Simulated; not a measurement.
## Property card for Al$_{2}$Ga$_{3}$Sb$_{5}$

All numbers below come from DFT PBE, scalar-relativistic, plane waves, PAW.

Cutoff 420 eV; k points 12×12×12 on the computed 10-atom cell (Γ-centred); Gaussian smearing, width 0.01 eV; no spin polarisation.

The structure is relaxed at this level of theory with its symmetry kept, and needn't be the ground state of this composition.

```cif
data_structure
_symmetry_space_group_name_H-M 'I-4m2'
_symmetry_Int_Tables_number 119
_cell_length_a 4.3982
_cell_length_b 4.3982
_cell_length_c 31.0846
_cell_angle_alpha 90.000
_cell_angle_beta 90.000
_cell_angle_gamma 90.000
_cell_volume 601.32
loop_
_atom_site_label
_atom_site_type_symbol
_atom_site_symmetry_multiplicity
_atom_site_Wyckoff_symbol
_atom_site_fract_x
_atom_site_fract_y
_atom_site_fract_z
_atom_site_occupancy
Al1 Al 4 e 0.50000 0.50000 0.10005 1
Ga1 Ga 2 a 0.00000 0.00000 0.00000 1
Ga2 Ga 4 e 0.00000 0.00000 0.20017 1
Sb1 Sb 4 f 0.00000 0.50000 0.04999 1
Sb2 Sb 4 f 0.50000 0.00000 0.15012 1
Sb3 Sb 2 c 0.00000 0.50000 0.25000 1
```

```json
{
  "Space group": "I-4m2 (No. 119)",
  "Volume per atom": "202.9 bohr³",
  "Formation energy from the elements' standard states (uncorrected)": "-0.166 eV/atom",
  "Kohn–Sham band gap": "0.24 eV",
  "Orbital (Löwdin) character of the top 1 eV of the valence band": "Sb 5p 70 %, Ga 4p 18 %, Al 3p 9 %",
  "Orbital (Löwdin) character of the lowest 1 eV of the conduction band": "Sb 5p 31 %, Ga 4s 25 %, Sb 5s 14 %, Ga 4p 13 %, Al 3p 8 %, unprojected 5 %",
  "Bader charge by site (e)": "Al (2 in the cell) 1.62, Ga (1 in the cell) 0.34, Ga (2 in the cell) 0.33, Sb (2 in the cell) -0.98, Sb (2 in the cell) -0.98, Sb (1 in the cell) -0.32"
}
```

Spin-orbit coupling is left out, which matters for the bands of heavy elements.

The cell was found from a structure generator's guess, not taken from experiment. Kohn–Sham gaps at this level usually fall short of measured ones. Löwdin shares on free-atom orbitals overweight diffuse shells in the empty bands.

Wall-clock times with 10 atoms in the input, where recorded: PBE cell relaxation, 7.9 min; PBE single point, 11 min. They ran on 4 threads of Arm Neoverse V1. Launch command: `dft run input.yaml --threads 4 --pin off --max-ram 8192MiB --backend cpu --events-out ev --progress --plain --runs-dir out`. This isn't a like-for-like benchmark. The hosts were shared, so the times are rough. The program was a development build.
